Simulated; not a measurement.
The cell is AlBSb2, ordered on the zincblende lattice (P-4m2) with 4 atoms a cell; cell and atoms were relaxed with r2SCAN. Around B lie 4 Sb at 2.37 Å; around Sb lie 2 B at 2.37 Å and 2 Al at 2.61 Å; around Al lie 4 Sb at 2.61 Å.

Space group P-4m2 (No. 115). a = 4.006 Å, b = 4.006 Å, c = 5.880 Å, α = 90.00°, β = 90.00°, γ = 90.00°

| atom | site | symmetry | x | y | z |
| --- | --- | --- | --- | --- | --- |
| B | 1a | -4m2 | 0.0000 | 0.0000 | 0.0000 |
| Sb | 2g | 2mm. | 0.0000 | 0.5000 | 0.2148 |
| Al | 1c | -4m2 | 0.5000 | 0.5000 | 0.5000 |

3 runs of the program on this cell differ in the functional (and in the settings that go with it). Levels are in eV from each run's valence top; v1 is the last filled band, c1 the first empty one.

Run A, mean stress 0.0 GPa (compression positive):
```tsv
point	v5	v3	v1	c1	c2	c3
Γ	-3.45	-0.38	0.00	0.13	0.89	2.61
X	-5.19	-3.75	-0.88	1.59	3.12	3.75
M	-6.37	-3.45	-3.03	0.79	0.85	0.98
```

Run B, mean stress +1.1 GPa (compression positive):
```tsv
point	v5	v3	v1	c1	c2	c3
Γ	-3.29	-0.38	0.00	0.00	0.67	2.31
X	-5.03	-3.61	-0.82	1.37	2.82	3.41
M	-6.13	-3.28	-2.85	0.53	0.72	0.76
```

Run C, mean stress -0.6 GPa (compression positive):
```tsv
point	v5	v3	v1	c1	c2	c3
Γ	-3.57	-0.35	0.00	0.56	1.27	3.11
X	-5.48	-3.87	-0.91	2.09	3.49	4.18
M	-6.76	-3.55	-3.12	1.06	1.23	1.31
```

Question: Match the runs to PBE, r2SCAN, HSE06.

Answer: A is r2SCAN, B is PBE, C is HSE06. In order of the gap: PBE 0, r2SCAN 0.13, HSE06 0.56 eV. The stress vanishes for r2SCAN, which relaxed the cell.

No spin polarisation. The prototype was imposed, so other structures may be more stable.

No spin-orbit coupling is included; it can move band edges with weight on the heavy atoms by tenths of an eV.

The program warns that its thresholds are loose for a hybrid's stress.

The meshes of the hybrids are coarse, so their gaps aren't converged to the digits shown.

Wall-clock times with 4 atoms in the input: PBE band structure, 8 s; r2SCAN single point, 10 s; PBE relaxation, 25 s; r2SCAN relaxation, 37 s; HSE06 single point, 93 s. They ran on 2 threads (processor not recorded). This isn't a like-for-like benchmark. The program was a development build.
